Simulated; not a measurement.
# A free layer of CuO

One table from this session's results is given with a row withheld; the runs are named, their logs left out.

Program: an electronic-structure code. Level of theory: DFT PBE+D3(BJ), scalar-relativistic, plane waves, PAW. These are calculated values, not measurements.

**The system as given**

Symmetry: P4/mmm, No. 123, tetragonal system. Conventional cell: a = 2.742 Å, b = 2.742 Å, c = 30.000 Å, α = 90.00°, β = 90.00°, γ = 90.00°. Cu (site symmetry 4/mmm) has 4 O at 1.94 Å as nearest neighbours. O (site symmetry 4/mmm) is surrounded by 4 Cu at 1.94 Å.

Structure file:

```xyz
4
Lattice="3.8785 0.0000 0.0000 0.0000 3.8785 0.0000 0.0000 0.0000 30.0000" Properties=species:S:1:pos:R:3 pbc="T T T"
Cu    0.0000    0.0000   15.0000
Cu    1.9392    1.9392   15.0000
O     0.0000    1.9392   14.9973
O     1.9392    0.0000   15.0027
```

The sheet was relaxed beforehand at this level: -14382.2874 eV a cell, work function 5.27 eV.

Set-up of the first run:

The input, input.yaml:

```yaml
crystal:
  lattice:
    - [3.9560441071, 0.0, 0.0]
    - [0.0, 3.9560441071, 0.0]
    - [0.0, 0.0, 30.0]
  atoms:
    - { symbol: Cu, position: [0.0, 0.0, 0.5] }
    - { symbol: Cu, position: [0.5, 0.5, 0.5] }
    - { symbol: O, position: [0.0, 0.5, 0.4999089072] }
    - { symbol: O, position: [0.5, 0.0, 0.5000910928] }
  periodic: [true, true, false]
basis:
  ecutwfc: 420
kpoints:
  mp_grid: { grid: [12, 12, 1] }
  band_path:
    path:
      - [0, 0, 0]
      - [0.5, 0, 0]
      - [0.5, 0.5, 0]
      - [0, 0.5, 0]
      - [0, 0, 0]
      - [0.5, 0.5, 0]
    npoints: 8
hamiltonian:
  xc: pbe
  dispersion: d3bj
scf:
  occupations: { method: gaussian, width: 0.1 }
output:
  forces: true
  stress: true
  eigenvalues: true
relax:
  adjacent_minimum: "off"
  f_tol: 0.01
  max_steps: 40
```

Among the steps run: Biaxial strain: +2 %; -2 % Biaxial strain; Biaxial strain: +4 %; Biaxial strain: -4 %; Biaxial strain: +7 %.

One table of the session follows, with a row left open; its other results are not shown here.

It belongs to the step «Response to biaxial strain». 

| strain (%) | energy (meV/cell) | thickness (Å) |
| --- | --- | --- |
| -4 | 304.7 | 0.444 |
| -2 | ? | ? |
| 0 | 0.0 | 0.005 |
| +2 | 68.9 | 0.005 |
| +4 | 253.5 | 0.005 |
| +7 | 694.5 | 0.005 |

Q: Estimate the row for strain (%) = -2 from the others.

Worked estimate for «energy (meV/cell)». A straight line through the neighbours (-4, 304.7) and (0, 0.0) gives 304.7 + (0.0 − 304.7) × (-2 + 4) / (0 + 4) = 152.3; a parabola fitted to 3 rows on both sides gives 78.6.

**Answer.** energy (meV/cell): 73.5; thickness (Å): 0.293. In «energy (meV/cell)» the line misses by +78.8 and the parabola by +5.1.

Caveats from the session: Spin polarisation is off in the runs that give these values; a magnetic solution could lie lower. Warnings in the runs' records: stress scf threshold loose.

Time and hardware: 8 of the runs behind this (inputs of 4 atoms) took 30 s to 2.4 min of wall time each (median 49 s), on 2 threads (processor not recorded). Of these: PBE+D3(BJ) relaxation (5 runs), 30 s to 2.4 min each; PBE+D3(BJ) cell relaxation, 54 s; PBE+D3(BJ) single point, 97 s. Each time covers all that its run computed. The program was a development build.
